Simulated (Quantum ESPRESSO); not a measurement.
A run of Quantum ESPRESSO 7.5 is set up as follows.

File pw.in:

```
&CONTROL
  calculation = 'scf'
  prefix = 'pwscf'
  outdir = './tmp'
  pseudo_dir = './pseudo'
  tprnfor = .true.
  tstress = .true.
  disk_io = 'nowf'
/
&SYSTEM
  ibrav = 0
  nat = 4
  ntyp = 2
  ecutwfc = 88
  nbnd = 34
  occupations = 'smearing'
  smearing = 'fd'
  degauss = 0.00367493
/
&ELECTRONS
  conv_thr = 8d-10
  electron_maxstep = 120
  mixing_beta = 0.5
/
ATOMIC_SPECIES
Cu    63.5460 Cu_ONCV_PBE-1.2.upf
O     15.9990 O_ONCV_PBE-1.2.upf
CELL_PARAMETERS angstrom
   3.1795331000    0.0000000000    0.0000000000
  -1.5897665500    2.7535564400    0.0000000000
   0.0000000000    0.0000000000    4.4314907300
ATOMIC_POSITIONS crystal
Cu     0.0000000000    0.0000000000    0.0000000000
Cu     0.0000000000    0.0000000000    0.5000000000
O      0.3333333333    0.6666666667    0.2500000000
O      0.6666666667    0.3333333333    0.7500000000
K_POINTS automatic
3 3 2 0 0 0
```

Potentials or basis: SG15 PBE 1.2.

Command:

```sh
$ OMP_NUM_THREADS=1 mpirun -n 2 pw.x -in pw.in > pw.out
```

Q: What does it give for the pressure?

A: 4.9 GPa.

Q: Predict the band gap on the k mesh.

A: None (metal or under the smearing width).

Stress tensor (GPa, compression positive):
```
-9.71  0.00  0.00
 0.00 -9.71  0.00
 0.00  0.00 34.23
```

Caveat: the k mesh is coarse (spacing up to 0.76 Å⁻¹), so the values aren't converged; the run has no spin polarisation; semilocal functionals often make such compounds metallic where correlation or magnetic order opens a gap, which also shifts bond lengths. With open d or f shells a metallic result of PBE can be an artefact of self-interaction; +U or a hybrid may open a gap.

Cost: the PBE single point behind this (4 atoms in its input) took 17 s of wall time on 2 MPI ranks of Intel Xeon at 2.7 GHz. The host was shared, so the time is rough.
